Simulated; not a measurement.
**Sb, dhcp: geometry optimisation**

Computed with DFT, PBE, plane waves (420 eV) with PAW, scalar-relativistic.

k-point mesh 11×11×3, Fermi-Dirac smearing 0.1 eV, no spin polarisation. Cell and atoms relax.

Starting structure:

```yaml
crystal:
  lattice:
    - [3.3749600568, 0.0, 0.0]
    - [-1.6874800284, 2.922801146, 0.0]
    - [0.0, 0.0, 11.0226195456]
  atoms:
    - { symbol: Sb, position: [0.0, 0.0, 0.0] }
    - { symbol: Sb, position: [0.0, 0.0, 0.5] }
    - { symbol: Sb, position: [0.3333333333, 0.6666666667, 0.25] }
    - { symbol: Sb, position: [0.6666666667, 0.3333333333, 0.75] }
hamiltonian:
  xc: pbe
  pseudopotentials:
    kind: paw
    paw:
      Sb: "pseudopotentials/Sb.paw"
basis:
  ecutwfc: 420
  fft_grid_basis: typed
kpoints:
  mp_grid: { grid: [11, 11, 3], shift: [0, 0, 0] }
magnetization:
  spin_polarized: false
scf:
  occupations: { method: fermi_dirac, width: 0.1 }
relax:
  max_steps: 60
  f_tol: 0.01
  cell: {}
```

Q: What cell does the relaxation end in?

A: P6_3/mmc with a = 3.343 Å, c = 11.340 Å (c/a = 3.392); 27.44 Å³ per atom against 27.18 at the start (0.9 %).

Q: How much energy does the relaxation gain?

A: 4.3 meV per atom.

Timing: the PBE relaxation behind this (4 atoms in its input) needed 44 s on one thread (processor not recorded). The program was a development build.
